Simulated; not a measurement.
# CdAs: the cost of one run

Method: DFT, r2SCAN, no spin polarisation, plane waves, PAW.

## 1. The structure

It takes space group Fm-3m (No. 225, cubic). Conventional cell: a = 5.822 Å, b = 5.822 Å, c = 5.822 Å, α = 90.00°, β = 90.00°, γ = 90.00°. Around Cd (site symmetry m-3m) lie 6 As at 2.91 Å. As (site symmetry m-3m) has 6 Cd at 2.91 Å as nearest neighbours.

Symmetry-reduced, conventional setting; the input below types the cell that was run:

```cif
data_structure
_symmetry_space_group_name_H-M 'Fm-3m'
_symmetry_Int_Tables_number 225
_cell_length_a 5.8217
_cell_length_b 5.8217
_cell_length_c 5.8217
_cell_angle_alpha 90.000
_cell_angle_beta 90.000
_cell_angle_gamma 90.000
_cell_volume 197.31
loop_
_atom_site_label
_atom_site_type_symbol
_atom_site_symmetry_multiplicity
_atom_site_Wyckoff_symbol
_atom_site_fract_x
_atom_site_fract_y
_atom_site_fract_z
_atom_site_occupancy
Cd1 Cd 4 b 0.50000 0.00000 0.00000 1
As1 As 4 a 0.00000 0.00000 0.00000 1
```

The first density is read from a saved solution for the starting cell.

## 2. The relaxation

input.yaml

```yaml
crystal:
  lattice:
    - [0.0, 2.910859, 2.910859]
    - [2.910859, 0.0, 2.910859]
    - [2.910859, 2.910859, 0.0]
  atoms:
    - { symbol: Cd, position: [0.5, 0.5, 0.5] }
    - { symbol: As, position: [0.0, 0.0, 0.0] }
  symmetry: { tolerance: 0.0003 }
kpoints:
  mp_grid: { grid: [10, 10, 10], shift: [0, 0, 0] }
magnetization:
  spin_polarized: false
scf:
  occupations: { method: fermi_dirac }
  lower_state_search: "off"
hamiltonian:
  pseudopotentials: { kind: paw }
  xc: r2scan
basis:
  ecutwfc: 500
  fft_grid_basis: typed
relax:
  max_steps: 80
  cell: { p_target: 5.0 }
output:
  forces: true
  stress: true
  eigenvalues: true
  bader: true
  populations: true
  elf: true
  write_potential: true
  volumetric_format: npy
  dos:
    e_range: [-12, 8]
    de: 0.05
    projected: { site_lists: { As: [As], Cd: [Cd] } }
checkpoint:
  read: saved_state
```

Command:

```
> dft run input.yaml --threads 2 --pin off --max-ram 2560MiB --backend cpu --events-out ev --progress --plain --runs-dir out
```

Q: Estimate wall time and peak memory on 2 threads of Arm Neoverse V1, shared host.

About 31 s, with a peak of 0.54 GiB.
